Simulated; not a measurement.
All cells below were computed with r2SCAN (plane-wave PAW, no spin polarisation, atoms fixed as given).

Problem. Rank them by the largest force on an atom, smallest first.
A.
HBr (500 eV, 5×4×3 mesh on the cell that ran, as a rule the primitive one, methfessel-paxton 0.0713 eV)
```
CELL_PARAMETERS angstrom
-2.80105 0.02555 2.83383
2.99161 -0.08407 3.02440
-0.10962 5.69524 -0.05851
ATOMIC_POSITIONS crystal
H 0.98027 0.98344 0.02661
H 0.51998 0.51775 0.51638
Br 0.97007 0.98751 0.51706
Br 0.47745 0.50440 0.00570
```
B.
TaRh3 (500 eV, 9×9×9 mesh on the cell that ran, as a rule the primitive one, fermi-dirac 0.1 eV)
```
Ta Rh
1.0
     3.85568    0.00000    0.00000
     0.00000    3.85568    0.00000
     0.00000    0.00000    3.85568
Ta Rh
1 3
Cartesian
  0.0000 0.0000 0.0000
  0.0000 1.9278 1.9278
  1.9278 0.0000 1.9278
  1.9278 1.9278 0.0000
```
C.
GeRhSe (500 eV, 9×9×9 mesh on the cell that ran, as a rule the primitive one, fermi-dirac 0.1 eV)
```cif
data_structure
_symmetry_space_group_name_H-M 'I4/mmm'
_symmetry_Int_Tables_number 139
_cell_length_a 3.6856
_cell_length_b 3.6856
_cell_length_c 16.0285
_cell_angle_alpha 90.000
_cell_angle_beta 90.000
_cell_angle_gamma 90.000
_cell_volume 217.73
loop_
_atom_site_label
_atom_site_type_symbol
_atom_site_symmetry_multiplicity
_atom_site_Wyckoff_symbol
_atom_site_fract_x
_atom_site_fract_y
_atom_site_fract_z
_atom_site_occupancy
Ge1 Ge 4 c 0.00000 0.50000 0.00000 1
Rh1 Rh 4 e 0.50000 0.50000 0.63940 1
Se1 Se 4 e 0.50000 0.50000 0.81130 1
```

Solution. B (0.00 eV/Å), A (0.77 eV/Å), C (0.93 eV/Å).

Origins: GeRhSe, a known structure type with other elements, at an estimated volume; HBr, a known structure type with other elements, at an estimated volume; TaRh3, a known structure type with other elements, at an estimated volume. Caveats for one or more cells: many states at the Fermi level without spin polarisation, so a magnetic state may lie lower; the k mesh is coarse if the cell is a metal.

Run times: 3 timed runs behind this (inputs of 4 to 6 atoms) took 30 s to 1.9 min of wall time each, on one thread (processor not recorded). The program was a development build.
